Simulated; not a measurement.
zincblende-structured ErS

The computed numbers are results of PBE, scalar-relativistic (collinear spin) in a plane-wave PAW code at 420 eV, 10×10×10 k-mesh, Gaussian smearing of 0.05 eV; PAW files: the program's generated set soft_2.

```xyz
2
Lattice="0.0000 3.1198 3.1198 3.1198 0.0000 3.1198 3.1198 3.1198 0.0000" Properties=species:S:1:pos:R:3 pbc="T T T"
Er    0.0000    0.0000    0.0000
S     1.5599    1.5599    1.5599
```

This is a trial structure; measured cells of the compound in the Crystallography Open Database are in space group Fm-3m (rock salt).

Magnetic state: ferromagnetic, site spin moments Er 2.27 μB.

Which orbitals carry the states at the Fermi level, and how many states are there?

The filled and empty bands only just touch, so this is a zero-gap or semimetallic case rather than a good metal. Within 0.1 eV of it: Er 4f 78 %, Er 5d 19 % (shares among the projected shells; no valence p shell of Er is among them). The Fermi level sits on a steep edge: the density of states is 7.6, 0.6 and 1.1 states/eV per cell at −0.1, 0 and +0.1 eV.

Density of states (tetrahedra, averaged over 0.3 eV; states/eV per cell of 2 atoms; energy in eV from the Fermi level; projections on Löwdin-orthogonalised atomic orbitals, summed over sites):

```csv
E,total,Er 4f down,Er 4f up,S 3p,Er 5d up,Er 5d down
-5.50,0.0,0.0,0.0,0.0,0.0,0.0
-5.20,0.4,0.0,0.0,0.3,0.0,0.1
-4.90,4.5,0.0,0.1,3.1,0.3,0.4
-4.60,1.6,0.0,0.0,1.1,0.1,0.1
-4.30,2.1,0.0,0.0,1.5,0.2,0.2
-4.00,8.1,0.1,0.3,6.2,0.7,0.7
-3.70,3.2,0.0,0.1,2.7,0.1,0.2
-3.40,0.0,0.0,0.0,0.0,0.0,0.0
-3.10,0.0,0.0,0.0,0.0,0.0,0.0
-2.80,6.7,0.0,6.4,0.2,0.0,0.0
-2.50,0.0,0.0,0.0,0.0,0.0,0.0
-2.20,0.0,0.0,0.0,0.0,0.0,0.0
-1.90,10.0,0.0,9.8,0.1,0.1,0.0
-1.60,6.7,0.0,6.5,0.1,0.0,0.0
-1.30,0.0,0.0,0.0,0.0,0.0,0.0
-1.00,3.3,3.3,0.0,0.0,0.0,0.0
-0.70,3.4,3.3,0.0,0.0,0.0,0.0
-0.40,6.8,6.6,0.0,0.0,0.0,0.1
-0.10,3.2,2.3,0.0,0.0,0.0,0.7
0.20,4.9,4.4,0.0,0.0,0.1,0.3
0.50,4.0,2.7,0.0,0.1,0.6,0.3
0.80,1.3,0.1,0.0,0.1,0.5,0.3
1.10,1.3,0.1,0.0,0.1,0.5,0.3
1.40,1.1,0.0,0.0,0.1,0.4,0.2
1.70,1.9,0.0,0.0,0.2,0.9,0.5
2.00,4.4,0.1,0.0,0.4,1.5,1.7
2.30,1.5,0.0,0.0,0.1,0.7,0.5
2.60,2.4,0.0,0.0,0.1,1.1,1.0
2.90,1.9,0.0,0.0,0.1,0.8,0.8
3.20,1.6,0.0,0.0,0.0,0.6,0.6
3.50,1.1,0.0,0.0,0.0,0.2,0.4
3.80,1.4,0.0,0.0,0.1,0.2,0.3
4.10,2.7,0.0,0.0,0.2,0.8,0.6
4.40,3.7,0.0,0.0,0.3,1.1,1.1
4.70,3.8,0.0,0.0,0.3,1.1,1.1
5.00,3.5,0.0,0.0,0.5,1.0,1.0
```

Semilocal functionals without a U place occupied f levels too high and empty ones too low, so gaps that touch them come out too small. Scalar-relativistic only: spin–orbit splittings of the heavy atoms' levels are missing. The run wasn't fully tested for a lower electronic state. The order of the orbitals lowers the symmetry, along an axis that is one of several equivalent ones. Site moments are of spin, integrated over atomic spheres. The run holds 0.7 f electrons more on Er than the trivalent ion has, so it is between trivalent and divalent here. In such compounds it is trivalent as a rule, so this state is likely an artefact, and the extra f charge swells the ion. No antiparallel order was tried.

The state of the open shells isn't shown to be the lowest, and forces and pressures are less sure for it.

Run time: the run behind this (2 atoms in its input, 3 SCF iterations) needed 50 s on 2 threads of Arm Neoverse V1, with a peak memory of 0.75 GiB. The command was `dft run input.yaml --threads 2 --pin off --max-ram 2662MiB --backend cpu --events-out ev --progress --plain --runs-dir out`. The host was shared, so the time is rough. The program was a development build.
